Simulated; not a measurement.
Input

```yaml
crystal:
  lattice:
    - [3.7887837312, 0.0, 0.0]
    - [-1.8943918656, 3.2811829607, 0.0]
    - [0.0, 0.0, 6.0572803599]
  atoms:
    - { symbol: Gd, position: [0.3333333333, 0.6666666667, 0.25], spin: 7.372 }
    - { symbol: Gd, position: [0.6666666667, 0.3333333333, 0.75], spin: 7.372 }
hamiltonian:
  xc: pbe
  pseudopotentials:
    kind: paw
    paw:
      Gd: "pseudopotentials/Gd.paw"
basis:
  ecutwfc: 420
  fft_grid_basis: typed
kpoints:
  mp_grid: { grid: [13, 13, 7], shift: [0, 0, 0] }
magnetization:
  spin_polarized: true
scf:
  occupations: { method: fermi_dirac, width: 0.05 }
output:
  stress: true
```

and its output:

```
Engine: dft, x86_64-unknown-linux-gnu
Pseudopotentials: kind: paw
Pseudopotential: Gd, paw, valence charge 18, recommended cutoff 420 eV (normal) 
Functional definition: PBE
  parameter kappa = 0.804
  parameter beta = 0.06672455060314922
  exchange = pbe_x(kappa = kappa, mu = beta*pi^2/3)
  correlation = pbe_c(beta = beta)
Crystal: 2 atoms, lattice volume = 75.302 Å³
Basis set: ecut = 420 eV, 1461 PW (Γ)
Bands: 31, of which v1, the nominal top of the filled ones, is band 18 counted from 1 (17 counted from 0)
Symmetry: 24 space group operations
Space group: P63/mmc (ITA 194), of the structure as read, at distance tolerance 4.2e-5 Å
Magnetic group: BNS 194.263 (UNI 1493), of the structure as read, at distance tolerance 4.2e-5 Å
k-points: 84 of 1183
Non-local potential: Gd, projectors of the file, l = 0: 3, l = 1: 2, l = 2: 2, l = 3: 3
PAW form: soft (Blöchl's): semilocal exchange-correlation on the pseudo side does not see the compensation charge
PAW one-centre angular grid: Gd, 590 points (default); XC on 64 Gauss nodes
Initial density: superposition of atomic densities (chi_scale 0.1, normalization cell)
Starting moments: Σ|m| = 14.744 μB on 2 of 2 sites
Initial wavefunctions: pseudopotential atomic-orbital guess
Functional: x = pbe(κ = 0.804, μ = 0.2195149727645171), c = pbe(β = 0.06672455060314922)
iter 1 solved again at ethr=7.22e-4 eV; its pass at ethr=3.10e-3 eV (dr2=2.60e-1 eV) is discarded
SCF iter   1: F=—  HF=-18663.945200 eV  |F-HF|=—  |Δ(HF+E_count)|=         —  Δρ=2.41e-2 (↑1.04e-2 ↓2.41e-2)  dr2=2.58e-1  dr2_m=1.84e-1  M=14.726 μB ∫|m|=14.726 μB  β_m=0.30  ethr=7.22e-4  ⟨swp⟩=1.0  Hψ=24133  notcnv=0
Mixer restart at iter 1: flushing history
spin=Collinear: Kerker preconditioning applied to the charge; magnetization (m = ρ↑ − ρ↓) channel mixes plain (no charge-response kernel on spin).
SCF iter   2: F=—  HF=-18664.052795 eV  |F-HF|=—  |Δ(HF+E_count)|=   1.08e-1  Δρ=2.08e-2 (↑8.40e-3 ↓2.08e-2)  dr2=2.23e-1  dr2_m=1.30e-1  M=14.810 μB ∫|m|=14.810 μB  β_m=0.40  ethr=7.16e-4  ⟨swp⟩=1.5  Hψ=5452  notcnv=0
SCF iter   3: F=—  HF=-18664.315458 eV  |F-HF|=—  |Δ(HF+E_count)|=   2.63e-1  Δρ=8.75e-3 (↑4.04e-3 ↓8.75e-3)  dr2=5.16e-2  dr2_m=2.35e-2  M=15.127 μB ∫|m|=15.127 μB  β_m=0.62  ethr=6.19e-4  ⟨swp⟩=3.4  Hψ=11554  notcnv=0  defer=9
SCF iter   4: F=—  HF=-18664.365556 eV  |F-HF|=—  |Δ(HF+E_count)|=   5.01e-2  Δρ=1.99e-3 (↑1.23e-3 ↓1.99e-3)  dr2=5.28e-3  dr2_m=9.57e-4  M=15.367 μB ∫|m|=15.367 μB  β_m=0.64  ethr=1.43e-4  ⟨swp⟩=3.0  Hψ=12053  notcnv=0  defer=8
SCF iter   5: F=—  HF=-18664.368044 eV  |F-HF|=—  |Δ(HF+E_count)|=   2.49e-3  Δρ=6.69e-4 (↑5.38e-4 ↓6.69e-4)  dr2=7.01e-4  dr2_m=7.46e-5  M=15.371 μB ∫|m|=15.371 μB  β_m=0.73  ethr=1.47e-5  ⟨swp⟩=2.0  Hψ=10062  notcnv=0  defer=22
SCF iter   6: F=—  HF=-18664.368161 eV  |F-HF|=—  |Δ(HF+E_count)|=   1.17e-4  Δρ=2.30e-4 (↑2.30e-4 ↓1.72e-4)  dr2=8.75e-5  dr2_m=1.94e-6  M=15.378 μB ∫|m|=15.378 μB  β_m=0.87  ethr=1.95e-6  ⟨swp⟩=2.0  Hψ=9154  notcnv=0  defer=22
SCF iter   7: F=—  HF=-18664.368200 eV  |F-HF|=—  |Δ(HF+E_count)|=   3.95e-5  Δρ=5.95e-5 (↑5.95e-5 ↓3.54e-5)  dr2=4.74e-6  dr2_m=8.64e-7  M=15.375 μB ∫|m|=15.375 μB  β_m=0.93  ethr=2.43e-7  ⟨swp⟩=2.0  Hψ=8243  notcnv=0  defer=22
SCF iter   8: F=—  HF=-18664.368201 eV  |F-HF|=—  |Δ(HF+E_count)|=   7.41e-7  Δρ=1.45e-5 (↑1.04e-5 ↓1.45e-5)  dr2=7.08e-7  dr2_m=1.79e-8  M=15.375 μB ∫|m|=15.375 μB  β_m=0.97  ethr=1.32e-8  ⟨swp⟩=2.1  Hψ=6990  notcnv=0  defer=22
SCF iter   9: F=—  HF=-18664.368201 eV  |F-HF|=—  |Δ(HF+E_count)|=   3.76e-7  Δρ=4.43e-6 (↑2.42e-6 ↓4.43e-6)  dr2=3.16e-8  dr2_m=2.75e-9  M=15.375 μB ∫|m|=15.375 μB  β_m=0.98  ethr=1.97e-9  ⟨swp⟩=2.5  Hψ=8955  notcnv=0  defer=22
SCF iter  10: F=-18664.368201 eV  HF=-18664.368201 eV  |F-HF|=9.16e-9  |Δ(HF+E_count)|=   4.78e-8  Δρ=5.10e-6 (↑1.33e-6 ↓5.10e-6)  dr2=1.45e-8  dr2_m=5.84e-9  M=15.375 μB ∫|m|=15.375 μB  ethr=8.79e-11  ⟨swp⟩=2.5  Hψ=17712  notcnv=0
SCF 1 converged in 10 iterations: F = -18664.368201 eV  dr2 = 1.45e-8
SCF converged after 10 iterations
Magnetization: 15.3746 μB (25.6873 up, 10.3127 down)
Absolute magnetization: 15.3746 μB (∫|ρ↑−ρ↓|, with the PAW one-centre terms)
Spin contamination: 0.0208 ħ² per cell (⟨S²⟩ above its minimum at these occupations)
Per-site moments (μB) at R_I (Å): [(7.383191428765948, 1.5410959180697865), (7.383191428765951, 1.5410959180697865)]
Free energy (F): -18664.368201 eV
Harris-Foulkes:  -18664.368201 eV  (|F-HF|=9.16e-9)
Internal energy: -18664.330597 eV  (E = F + TS)
E sigma→0 (E₀):  -18664.349399 eV
Entropy (-TS):   -0.037604 eV (-18.802 meV/atom)
Fermi energy:    10.530161 eV
--- Per-component energies (eV) ---
  E_band       = -130.811136
  E_kinetic    = 798.272658
  E_local      = -4522.734780  (includes V_loc(G=0)·N_el)
  E_nonlocal   = 582.812008
  E_hartree    = 1861.022400
  E_xc         = -462.845179
  E_vxc        = -500.959897  (∫ρ·V_xc dr)
  E_paw        = -12900.830290  (= ΣΔE_a)
  E_vpaw       = -210.255705  (= ΣTr[D̂ρ^β])
  E_aug_tail   = 0.000000  (compensation charges beyond the density's cutoff)
  E_ewald      = -4020.027414
  E_smearing   = -0.037604  (= −TS)
  E_closure    = 0.000000  (closes the sum)
  Σ components = -18664.368201   (vs F -18664.368201, Δ=0.00e0)
--- Stress (GPa, compression-positive) ---
       -3.141205      -0.000000       0.000000
       -0.000000      -3.141205       0.000000
        0.000000       0.000000      -3.028253
  P = ⅓ Tr σ = -3.1036 GPa (-31.036 kbar)
```

With an open f shell the SCF can settle in more than one state.

Time and hardware: the PBE equation of state behind this (2 atoms in its input) took 9.6 s (wall time) on 4 threads (processor not recorded). The program was a development build.
